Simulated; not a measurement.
## TiSe: the effect of target pressure

The system is TiSe.

```
CELL_PARAMETERS angstrom
0.00000 3.10300 3.10300
3.10300 0.00000 3.10300
3.10300 3.10300 0.00000
ATOMIC_POSITIONS crystal
Ti 0.00000 0.00000 0.00000
Se 0.25000 0.25000 0.25000
```

The cell comes from a database or a generator and needn't be the stable form of this composition.

Alike in all runs:

```yaml
Program: an electronic-structure code
Task: relaxation of cell and atoms
Functional: r2SCAN
Potentials_or_basis: built-in PAW
Cutoff: "500 eV (not typed: the program's choice for these potentials)"
k_mesh: 8 × 8 × 8
Occupations: fermi-dirac, width 0.05 eV
Spin: no spin polarisation
```

Each run relaxes the cell or the atoms first.

| target pressure | relaxed volume (Å³/atom) |
| --- | --- |
| 0 GPa | 23.46 |
| 2 GPa | 22.89 |
| 5 GPa | 22.16 |
| 10 GPa | 21.16 |
| 20 GPa | 19.64 |
| 30 GPa | ? |

What does the run with target pressure 30 GPa give?

Relaxed volume 18.53 Å³/atom.

Worked out: In Murnaghan's law V^(-B') rises as a straight line in P. The other rows fit best with B' = 3.8, V0 = 23.46 Å³/atom and B0 = 79 GPa, which gives 18.54 Å³/atom at 30 GPa, against the run's 18.53.

Caveats: the volume moved by over 15 %; the plane-wave basis is chosen anew once the cell has moved, so the energies of steps on either side of that aren't comparable; the PAW data sets come from PBE, with cores solved anew for the run's functional, which leaves a small shift of forces and pressure.

Run times: 6 timed runs behind this (r2SCAN cell relaxation; inputs of 2 atoms) took 34 to 45 s of wall time each (median 37 s), on 2 threads of Arm Neoverse V1. Launch command: `dft run input.yaml --threads 2 --pin off --max-ram 5632MiB --backend cpu --events-out ev --progress --plain --runs-dir out`. The hosts were shared, so the times are rough. The program was a development build.
